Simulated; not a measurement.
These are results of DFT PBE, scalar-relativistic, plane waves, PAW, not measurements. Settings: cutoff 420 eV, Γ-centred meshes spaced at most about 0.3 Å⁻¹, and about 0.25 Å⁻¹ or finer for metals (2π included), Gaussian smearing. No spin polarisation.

Temperature and zero-point effects are left out.

Question: Order these relaxed structures of AlB2Ru2 by energy, lowest first, with the energy over the lowest of them.
1. Space group P-6m2 (No. 187), hexagonal, a = 3.543 Å, c = 5.327 Å. Al is surrounded by 3 B at 2.05 Å, 6 Ru at 2.48 Å and 2 B at 2.66 Å; around B on its first site lie 6 Ru at 2.40 Å and 2 Al at 2.66 Å; B on its second site is surrounded by 3 Al at 2.05 Å and 6 Ru at 2.48 Å; Ru has 6 B at 2.40–2.48 Å, 3 Al at 2.48 Å, 1 Ru at 2.52 Å and 1 Ru at 2.81 Å.
2. Space group P6mm (No. 183), hexagonal, a = 2.901 Å, c = 8.114 Å. Al has 6 B at 2.34 Å and 1 Ru at 2.46 Å; around B lie 3 B at 1.67 Å, 3 Ru at 2.34 Å and 3 Al at 2.34 Å; Ru on its first site is surrounded by 6 B at 2.34 Å and 1 Ru at 2.37 Å; Ru on its second site has 1 Ru at 2.37 Å, 1 Al at 2.46 Å and 6 Ru at 2.90 Å.
3. Space group P-3m1 (No. 164), trigonal, a = 3.703 Å, c = 4.797 Å. Around Al lie 6 B at 2.42 Å and 6 Ru at 2.59 Å; B has 4 Ru at 2.16–2.19 Å, 3 Al at 2.42 Å and 1 Ru at 2.60 Å; Ru is surrounded by 4 B at 2.16–2.19 Å, 3 Al at 2.59 Å, 1 B at 2.60 Å and 3 Ru at 2.84 Å.

Answer: 3 (0 meV/atom), 1 (425 meV/atom), 2 (495 meV/atom). Counting B atoms around Al and Ru (those within 1.25 times the shortest such distance or 1.15 times the sum of covalent radii, 1.27 where that leaves under three; a plus sign parts nearer from farther groups; the shortest distance is added where it exceeds 1.18 times the sum of covalent radii; a slash parts the counts of unlike sites): cell 3 has Al 6 from 2.4 Å, Ru 4+1; cell 1 has Al 3, Ru 6; cell 2 has Al 6, Ru 6/12+12 from 4.3 Å. Cell 2 holds B–B nets (shortest 1.67 Å) (bonds between like non-metal atoms; other contacts aren't counted). All come from invented guesses.

Cells relaxed within their symmetry can be saddle points. Some candidate types were left out of the draw beforehand, so a known form may be missing.
